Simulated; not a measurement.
# Understanding LuBi (rocksalt structure) from first principles

The computed numbers are results of PBE, scalar-relativistic (no spin polarisation) in a plane-wave PAW code at 420 eV, 10×10×10 k-mesh, Gaussian smearing of 0.05 eV. The datasets are the program's generated set soft_2.

The cell was built from a prototype; rock salt is the usual structure of such lanthanide and actinide compounds.

The relaxed structure (symmetry read at 0.01 Å). It takes space group Fm-3m (No. 225, cubic). Conventional cell: a = 6.230 Å, b = 6.230 Å, c = 6.230 Å, α = 90.00°, β = 90.00°, γ = 90.00°. Around Lu (site symmetry m-3m) lie 6 Bi at 3.12 Å. Bi (site symmetry m-3m) is surrounded by 6 Lu at 3.12 Å. (Neighbours are counted to 15 % beyond the shortest distance.)

Task: Should it be a metal or an insulator?

Result: Formal charges Lu³⁺, Bi³⁻ balance and leave closed shells on every ion, yet the run finds no gap: the anions' valence bands overlap the cations' empty bands by 1.2 eV on the mesh. A better functional would shrink the overlap, but with one this large it would likely leave a semimetal or metal.

Task: How ionic is it?

Result: Bader charges against formal ones: Lu +1.53 (+3), Bi −1.53 (−3). The cations give up 51 % of the formal charge; Bader charges stay under formal ones because the anions' density reaches into the cations' basins, the more so the higher the formal charge and the softer the anion.

Task: How stiff is it, in energy terms?

Result: B0·V0 = 54.7 GPa × 30.26 Å³ = 10.34 eV/atom sets the scale: near the minimum ΔE ≈ ½ B0 V0 x², with x = V/V0 − 1, and a pressure of 0.5 GPa squeezes the volume by about 1 %. At the ends of the curve: x = −5.6 % predicts 16.1 meV/atom and the run gives 18.1; x = +9.9 % predicts 50.6 meV/atom and the run gives 42.1. The curve is steeper than the parabola on the compressed side and flatter on the expanded side: the bulk modulus rises with pressure.

All results together:

- Volume: 30.23 Å³/atom
- Band gap: zero (metallic)
- Density of states at the Fermi level: 0.13 states/(eV·atom)
- Bader charges: Lu 1.53; Bi -1.53 e
- f electrons (orthogonalised atomic orbitals): Lu 14.00
- Formation energy from the elements (0 K, uncorrected): -0.71 eV/atom
- Bulk modulus (Birch–Murnaghan): 55 GPa
- Pressure derivative B0′: 4.9

For elements this heavy, spin–orbit coupling would shift levels and gaps; it isn't included here.

Cost: 8 of the runs behind this (PBE single point; inputs of 2 atoms) took 1.9 to 13 s of wall time each (median 2.1 s), on 2 threads of Arm Neoverse V2. Launch command: `dft run input.yaml --threads 2 --pin off --max-ram 2662MiB --backend cpu --events-out ev --progress --plain --runs-dir out`. The hosts were shared with other jobs. The program was a development build.
